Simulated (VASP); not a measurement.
A run of VASP 6.6.1 is set up as follows.

The input INCAR:

```
SYSTEM = TeRu
PREC     = Accurate       ! precision mode
ENCUT    = 520            ! plane-wave cutoff, eV
EDIFF    = 1E-7           ! SCF threshold, eV
ISMEAR   = 0              ! smearing method
SIGMA    = 0.05           ! smearing width, eV
LREAL    = .FALSE.        ! projectors in reciprocal space
LASPH    = .TRUE.         ! aspherical terms in the spheres
NELM     = 100            ! most SCF steps
ALGO     = Normal         ! electronic algorithm
ISIF     = 2              ! what is computed and relaxed
LWAVE    = .FALSE.        ! write WAVECAR
LCHARG   = .FALSE.        ! write CHGCAR
ISPIN    = 2              ! spin polarisation
MAGMOM   = 1 -1 0 0       ! initial moments
LORBIT   = 11             ! projections on sites
LMAXMIX  = 4              ! l up to which the mixer works
LDAU     = .TRUE.         ! DFT+U
LDAUTYPE = 2            
LDAUL    = 2 -1           ! shell
LDAUU    = 4 0            ! U, eV
LDAUJ    = 0 0          
LDAUPRINT= 1            
GGA      = PS             ! functional
NBANDS   = 32             ! bands
```

File KPOINTS:

```
regular mesh
0
G
  6 6 6
  0 0 0
```

The input POSCAR:

```
TeRu
1.0
   -1.8975414500      3.2866381900      3.7038128800
    3.7950828900      0.0000000000      3.7038128800
    1.8975414400      3.2866381900      0.0000000000
Ru Te
2 2
Direct
    0.0000000000      0.0000000000      0.0000000000
    0.5000000000      0.5000000000      0.5000000000
    0.0833333333      0.4166666667      0.2500000000
    0.5833333333      0.9166666667      0.7500000000
```

Potentials or basis: VASP PAW PBE potentials, release 64 (Ru_pv, Te).

Run with:

```bash
$ cat potpaw_PBE.64/Ru_pv/POTCAR potpaw_PBE.64/Te/POTCAR > POTCAR
$ mpirun -np 1 vasp_std > vasp.out
```

Q: What does it give for the largest force?

A: 0.051 eV/Å.

Q: Estimate the net moment.

A: 0.00 μB per cell.

Forces on the atoms (eV/Å):
```
Ru   0.044 -0.025  0.000
Ru   0.044 -0.025  0.000
Te  -0.044  0.025  0.000
Te  -0.044  0.025  0.000
```

Caveat: the PAW data sets were made with another functional, which shifts forces and pressure a little; the U is typed as a test and isn't derived for this compound. The state reached can hang on the start; a lower one may exist.

Timing: the PBEsol+U single point behind this (4 atoms in its input) took 5.7 min of wall time on one MPI rank of Intel Xeon Platinum 8488C (Sapphire Rapids). The host was shared with other jobs, which can slow a run.
